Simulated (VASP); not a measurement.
A run of VASP 6.6.1 is set up as follows.

File INCAR:

```
  ALGO = Fast
  EDIFF = 1E-7
  ENCUT = 520
  GGA = CA
  ISIF = 2
  ISMEAR = 0
  ISPIN = 2
  LASPH = True
  LCHARG = False
  LDAU = True
  LDAUJ = 0 0
  LDAUL = 2 -1
  LDAUPRINT = 1
  LDAUTYPE = 2
  LDAUU = 4 0
  LMAXMIX = 4
  LORBIT = 11
  LREAL = False
  LWAVE = False
  MAGMOM = 1 0
  NBANDS = 20
  NELM = 100
  NUPDOWN = 0
  PREC = Accurate
  SIGMA = 0.05
```

The input KPOINTS:

```
k-points
0
Gamma
  7 7 6
```

POSCAR

```
TiO
1.0
    3.0094341500      0.0000000000      0.0000000000
   -1.5047170800      2.6062464300      0.0000000000
    0.0000000000      0.0000000000      2.9370586300
Ti O
1 1
Direct
    0.0000000000      0.0000000000      0.0000000000
    0.6666666667      0.3333333333      0.5000000000
```

Potentials or basis: VASP PAW LDA potentials, release 64 (Ti_sv, O).

Launch:

```sh
$ cat potpaw_LDA.64/Ti_sv/POTCAR potpaw_LDA.64/O/POTCAR > POTCAR
$ mpirun -np 1 vasp_std > vasp.out
```

Task: What does it give for the pressure?

Result: -31.2 GPa.

Stress tensor (GPa, compression positive):
```
-31.98   0.00   0.00
  0.00 -31.98   0.00
  0.00   0.00 -29.60
```

Caveat: the pressure on the cell as given is tens of GPa; the total moment is fixed, so each spin has its own Fermi level. The state reached can hang on the start; a lower one may exist.

Run time: the LDA+U single point behind this (2 atoms in its input) took 23 s (wall time) on one MPI rank of Intel Xeon Platinum 8375C (Ice Lake). The host was shared with other jobs, which can slow a run.
